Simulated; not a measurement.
An input:

```yaml
crystal:
  lattice:
    - [3.5561411594, 0.0, 0.0]
    - [-1.7780705797, 3.0797085835, 0.0]
    - [0.0, 0.0, 5.5793092897]
  atoms:
    - { symbol: Lu, position: [0.3333333333, 0.6666666667, 0.25] }
    - { symbol: Lu, position: [0.6666666667, 0.3333333333, 0.75] }
hamiltonian:
  xc: rpbe
  pseudopotentials:
    kind: paw_fr
    paw:
      Lu: "pseudopotentials/Lu.paw"
basis:
  ecutwfc: 420
  fft_grid_basis: typed
kpoints:
  mp_grid: { grid: [10, 10, 6], shift: [0, 0, 0] }
magnetization:
  noncollinear: true
  spin_orbit: true
scf:
  occupations: { method: fermi_dirac, width: 0.1 }
```

Output

```
band count auto-derived: 62 (N_el = 50.0; filled up to band 50; 60 by the electrons, moments and atoms)
Engine: dft, x86_64-unknown-linux-gnu
Pseudopotentials: kind: paw_fr
Pseudopotential: Lu, paw_fr, valence charge 25, recommended cutoff 420 eV (normal) 
Functional definition: RPBE
  parameter kappa = 0.804
  parameter beta = 0.06672455060314922
  exchange = rpbe_x(kappa = kappa, mu = beta*pi^2/3)
  correlation = pbe_c(beta = beta)
non-collinear run that drives no moment, with spin-orbit: no starting moment large enough to seed its density (crystal.atoms[].spin), no starting occupations that ask for one, no magnetisation constraint and no magnetic field, so the semilocal B_xc is pinned to zero
Crystal: 2 atoms, lattice volume = 61.104 Å³
Basis set: ecut = 420 eV, 1153 PW (Γ)
Bands: 62, of which v1, the nominal top of the filled ones, is band 50 counted from 1 (49 counted from 0)
Symmetry: 24 space group operations + 24 with time reversal
Magnetic group: BNS 194.264 (UNI 1494), of the structure as read, at distance tolerance 3.9e-5 Å
k-points: 56 of 600
Projection manifold: j_resolved (fully-relativistic pseudo-atomic orbitals)
Non-local potential: Lu, projectors of the file, l = 0: 3, l = 1: 4, l = 2: 4, l = 3: 6
PAW form: soft (Blöchl's): semilocal exchange-correlation on the pseudo side does not see the compensation charge
PAW frozen core: Lu, regenerated for the run's functional, and the local potential with it (the file was generated under x = pbe(κ = 0.804, μ = 0.2195149727645171), c = pbe(β = 0.06672455060314922))
PAW one-centre angular grid: Lu, 590 points (default); XC on 64 Gauss nodes
Initial density: superposition of atomic densities (chi_scale 0.1, normalization cell)
Initial wavefunctions: pseudopotential atomic-orbital guess
Functional: x = rpbe, c = pbe(β = 0.06672455060314922)
SCF iter   1: F=—  HF=-29523.801663 eV  |F-HF|=—  |Δ(HF+E_count)|=         —  Δρ=1.81e-2  dr2=2.87e-1  dr2_m=0.00e0 (ungated)  ethr=3.10e-3  |M|=0.00e0 ∫|m|=0.00e0 μB  |m|>n=0.0e0 m-floor=0.0e0 τ_xc=0.0e0  β_m=0.30  ⟨swp⟩=7.3  Hψ=9566  notcnv=0
spin=Noncollinear: Kerker preconditioning applied to the charge; magnetization (m_x, m_y, m_z) channels mix plain (no charge-response kernel on spin).
SCF iter   2: F=—  HF=-29523.783505 eV  |F-HF|=—  |Δ(HF+E_count)|=   1.82e-2  Δρ=1.45e-2  dr2=1.82e-1  dr2_m=0.00e0 (ungated)  ethr=5.73e-4  |M|=0.00e0 ∫|m|=0.00e0 μB  |m|>n=0.0e0 m-floor=0.0e0 τ_xc=0.0e0  β_m=0.65  ⟨swp⟩=3.5  Hψ=3754  notcnv=0  defer=32
SCF iter   3: F=—  HF=-29523.801073 eV  |F-HF|=—  |Δ(HF+E_count)|=   1.76e-2  Δρ=8.52e-3  dr2=6.25e-2  dr2_m=0.00e0 (ungated)  ethr=3.65e-4  |M|=0.00e0 ∫|m|=0.00e0 μB  |m|>n=0.0e0 m-floor=0.0e0 τ_xc=0.0e0  β_m=0.51  ⟨swp⟩=3.4  Hψ=3368  notcnv=0  defer=32
SCF iter   4: F=—  HF=-29523.758713 eV  |F-HF|=—  |Δ(HF+E_count)|=   4.24e-2  Δρ=2.09e-3  dr2=1.36e-3  dr2_m=0.00e0 (ungated)  ethr=1.25e-4  |M|=0.00e0 ∫|m|=0.00e0 μB  |m|>n=0.0e0 m-floor=0.0e0 τ_xc=0.0e0  β_m=0.76  ⟨swp⟩=3.7  Hψ=4551  notcnv=0  defer=30
SCF iter   5: F=—  HF=-29523.759450 eV  |F-HF|=—  |Δ(HF+E_count)|=   7.38e-4  Δρ=1.27e-3  dr2=7.50e-4  dr2_m=0.00e0 (ungated)  ethr=2.73e-6  |M|=0.00e0 ∫|m|=0.00e0 μB  |m|>n=0.0e0 m-floor=0.0e0 τ_xc=0.0e0  β_m=0.80  ⟨swp⟩=3.4  Hψ=4267  notcnv=0  defer=30
SCF iter   6: F=—  HF=-29523.759318 eV  |F-HF|=—  |Δ(HF+E_count)|=   1.32e-4  Δρ=1.87e-4  dr2=2.10e-5  dr2_m=0.00e0 (ungated)  ethr=1.50e-6  |M|=0.00e0 ∫|m|=0.00e0 μB  |m|>n=0.0e0 m-floor=0.0e0 τ_xc=0.0e0  β_m=0.90  ⟨swp⟩=2.5  Hψ=3122  notcnv=0  defer=30
SCF iter   7: F=—  HF=-29523.759337 eV  |F-HF|=—  |Δ(HF+E_count)|=   1.90e-5  Δρ=6.04e-5  dr2=2.09e-6  dr2_m=0.00e0 (ungated)  ethr=4.19e-8  |M|=0.00e0 ∫|m|=0.00e0 μB  |m|>n=0.0e0 m-floor=0.0e0 τ_xc=0.0e0  β_m=0.95  ⟨swp⟩=3.4  Hψ=4338  notcnv=0  defer=30
SCF iter   8: F=-29523.759338 eV  HF=-29523.759338 eV  |F-HF|=2.74e-8  |Δ(HF+E_count)|=   9.10e-7  Δρ=1.21e-5  dr2=8.73e-8  dr2_m=0.00e0 (ungated)  ethr=2.00e-10  |M|=0.00e0 ∫|m|=0.00e0 μB  |m|>n=0.0e0 m-floor=0.0e0 τ_xc=0.0e0  ⟨swp⟩=4.0  Hψ=7836  notcnv=0
SCF 1 converged in 8 iterations: F = -29523.759338 eV  dr2 = 8.73e-8
SCF converged after 8 iterations
Magnetization: |M| = 0.0000 μB,  M = (+0.0000, +0.0000, +0.0000) μB
Absolute magnetization: 0.0000 μB (∫|m|)
  site 0: m = (+0.0000, +0.0000, +0.0000) μB, |m| = 0.0000 μB  (R = 1.43 Å)
  site 1: m = (+0.0000, +0.0000, +0.0000) μB, |m| = 0.0000 μB  (R = 1.43 Å)
Free energy (F): -29523.759338 eV
Harris-Foulkes:  -29523.759338 eV  (|F-HF|=2.74e-8)
Internal energy: -29523.643848 eV  (E = F + TS)
E sigma→0 (E₀):  -29523.701593 eV
Entropy (-TS):   -0.115490 eV (-57.745 meV/atom)
Fermi energy:    13.081918 eV
--- Per-component energies (eV) ---
  E_band       = -45.767913
  E_kinetic    = 834.730184
  E_local      = -13682.801945  (includes V_loc(G=0)·N_el)
  E_nonlocal   = 1149.031799
  E_hartree    = 5730.849136
  E_xc         = -435.428591
  E_vxc        = -514.136966  (∫ρ·V_xc dr)
  E_paw        = -14807.044434  (= ΣΔE_a)
  E_vpaw       = 705.721197  (= ΣTr[D̂ρ^β])
  E_aug_tail   = 0.000068  (compensation charges beyond the density's cutoff)
  E_ewald      = -8312.665024
  E_core_change = -0.315041  (= ΣΔE_core)
  E_smearing   = -0.115490  (= −TS)
  E_closure    = -0.000000  (closes the sum)
  Σ components = -29523.759338   (vs F -29523.759338, Δ=0.00e0)
```

The run behind this (2 atoms in its input) took 35 s of wall time on one thread (processor not recorded). The program was a development build.
